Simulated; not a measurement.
An input:

```yaml
crystal:
  lattice:
    - [-2.0969707508, 2.0969707508, 2.0969707508]
    - [2.0969707508, -2.0969707508, 2.0969707508]
    - [2.0969707508, 2.0969707508, -2.0969707508]
  atoms:
    - { symbol: Yb, position: [0.0, 0.0, 0.0] }
hamiltonian:
  xc: revpbe
  pseudopotentials:
    kind: paw
    paw:
      Yb: "pseudopotentials/Yb.paw"
basis:
  ecutwfc: 420
  fft_grid_basis: typed
kpoints:
  mp_grid: { grid: [17, 17, 17], shift: [0, 0, 0] }
magnetization:
  spin_polarized: false
scf:
  occupations: { method: fermi_dirac, width: 0.1 }
```

Terminal output

```
Engine: dft, aarch64-unknown-linux-gnu
Pseudopotentials: kind: paw
Pseudopotential: Yb, paw, valence charge 24, recommended cutoff 420 eV (normal) 
Functional definition: revPBE
  parameter kappa = 1.245
  parameter beta = 0.06672455060314922
  exchange = pbe_x(kappa = kappa, mu = beta*pi^2/3)
  correlation = pbe_c(beta = beta)
Crystal: 1 atoms, lattice volume = 36.884 Å³
Basis set: ecut = 420 eV, 683 PW (Γ)
Bands: 16, of which v1, the nominal top of the filled ones, is band 12 counted from 1 (11 counted from 0)
Symmetry: 48 space group operations
Space group: Im-3m (ITA 229), of the structure as read, at distance tolerance 3.3e-5 Å
k-points: 165 of 4913
Non-local potential: Yb, projectors of the file, l = 0: 3, l = 1: 2, l = 2: 2, l = 3: 3
PAW form: soft (Blöchl's): semilocal exchange-correlation on the pseudo side does not see the compensation charge
PAW frozen core: Yb, regenerated for the run's functional, and the local potential with it (the file was generated under x = pbe(κ = 0.804, μ = 0.2195149727645171), c = pbe(β = 0.06672455060314922))
PAW one-centre angular grid: Yb, 590 points (default); XC on 64 Gauss nodes
Initial density: superposition of atomic densities (neutral atoms: chi_scale 0, normalization atom), corrected by the library's trained network
Initial wavefunctions: pseudopotential atomic-orbital guess
Functional: x = revpbe(κ = 1.245, μ = 0.2195149727645171), c = pbe(β = 0.06672455060314922)
SCF iter   1: F=—  HF=-13803.734875 eV  |F-HF|=—  |Δ(HF+E_count)|=         —  Δρ=1.03e-2  dr2=3.39e-2  ethr=1.77e-3  ⟨swp⟩=5.2  Hψ=12903  notcnv=0
SCF iter   2: F=—  HF=-13803.726012 eV  |F-HF|=—  |Δ(HF+E_count)|=   8.86e-3  Δρ=4.41e-3  dr2=6.51e-3  ethr=1.41e-4  ⟨swp⟩=1.9  Hψ=5821  notcnv=0
SCF iter   3: F=—  HF=-13803.724703 eV  |F-HF|=—  |Δ(HF+E_count)|=   1.31e-3  Δρ=2.20e-3  dr2=1.79e-3  ethr=2.71e-5  ⟨swp⟩=1.1  Hψ=2677  notcnv=0
SCF iter   4: F=—  HF=-13803.724364 eV  |F-HF|=—  |Δ(HF+E_count)|=   3.40e-4  Δρ=3.48e-4  dr2=2.63e-5  ethr=7.46e-6  ⟨swp⟩=2.9  Hψ=4738  notcnv=0
SCF iter   5: F=—  HF=-13803.724406 eV  |F-HF|=—  |Δ(HF+E_count)|=   4.23e-5  Δρ=1.28e-4  dr2=5.75e-6  ethr=1.09e-7  ⟨swp⟩=2.9  Hψ=5001  notcnv=0
SCF iter   6: F=—  HF=-13803.724409 eV  |F-HF|=—  |Δ(HF+E_count)|=   3.01e-6  Δρ=4.98e-5  dr2=1.28e-6  ethr=2.39e-8  ⟨swp⟩=2.0  Hψ=4064  notcnv=0
SCF iter   7: F=—  HF=-13803.724409 eV  |F-HF|=—  |Δ(HF+E_count)|=   9.59e-8  Δρ=8.41e-6  dr2=3.95e-8  ethr=4.17e-10  ⟨swp⟩=2.8  Hψ=9547  notcnv=0
SCF iter   8: F=-13803.724409 eV  HF=-13803.724409 eV  |F-HF|=1.25e-9  |Δ(HF+E_count)|=   1.78e-9  Δρ=2.95e-6  dr2=1.73e-9  ethr=1.64e-10  ⟨swp⟩=3.0  Hψ=6920  notcnv=0
SCF 1 converged in 8 iterations: F = -13803.724409 eV  dr2 = 1.73e-9
SCF converged after 8 iterations
Free energy (F): -13803.724409 eV
Harris-Foulkes:  -13803.724409 eV  (|F-HF|=1.25e-9)
Internal energy: -13803.643843 eV  (E = F + TS)
E sigma→0 (E₀):  -13803.684126 eV
Entropy (-TS):   -0.080566 eV (-80.566 meV/atom)
Fermi energy:    10.438790 eV
--- Per-component energies (eV) ---
  E_band       = -8.604034
  E_kinetic    = 353.406187
  E_local      = -6338.452596  (includes V_loc(G=0)·N_el)
  E_nonlocal   = 549.583332
  E_hartree    = 2756.125211
  E_xc         = -163.083515
  E_vxc        = -202.596470  (∫ρ·V_xc dr)
  E_paw        = -7362.533377  (= ΣΔE_a)
  E_vpaw       = 117.208605  (= ΣTr[D̂ρ^β])
  E_aug_tail   = 0.000003  (compensation charges beyond the density's cutoff)
  E_ewald      = -3598.585575
  E_core_change = -0.103513  (= ΣΔE_core)
  E_smearing   = -0.080566  (= −TS)
  E_closure    = 0.000000  (closes the sum)
  Σ components = -13803.724409   (vs F -13803.724409, Δ=0.00e0)
```

The run behind this took 2 s of wall time on 2 threads (processor not recorded). The program was a development build.
